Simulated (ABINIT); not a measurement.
Crystal: TiO.

```
CELL_PARAMETERS angstrom
3.00939 0.00000 0.00000
0.00000 3.00939 0.00000
0.00000 0.00000 3.68042
ATOMIC_POSITIONS crystal
Ti 0.00000 0.00000 0.00000
O 0.00000 0.00000 0.50000
```

The cell was built by a generator and needn't be a form met in nature.

Base run:

- Program: ABINIT 10.8.3 (patched build)
- Functional: WC
- Potentials or basis: JTH PAW PBE v2.0
- Cutoff: 762 eV
- k mesh: 9 × 9 × 7
- Occupations: fermi-dirac, width 0.05 eV
- Spin: no spin polarisation

Its results: band gap on the k mesh none (metal or under the smearing width); pressure -3.6 GPa.

**Question.** After a change of settings the same cell gave: band gap on the k mesh none (metal or under the smearing width); pressure 2.1 GPa. Which change was it?
A. functional from WC to PW91
B. functional from WC to LDA
C. functional from WC to PBE
D. functional from WC to revPBE

**Answer.** D.

revPBE binds less tightly than WC, so the same cell stands under more pressure.

Caveats: the PAW data sets were made with another functional, which shifts forces and pressure a little; semilocal functionals often make such compounds metallic where correlation or magnetic order opens a gap, which also shifts bond lengths.

Not every run made on this cell is shown here.

Run times: 12 timed runs behind this (inputs of 2 atoms) took 35 s to 3.4 min of wall time each (median 61 s), on one thread of Arm Neoverse V1 or Intel Xeon Platinum 8488C (Sapphire Rapids). Among them: PBE single point (2 runs), 35 to 59 s each; PW91 single point, 71 s. Each time covers all that its run computed. The hosts were shared with other jobs, which can slow a run.
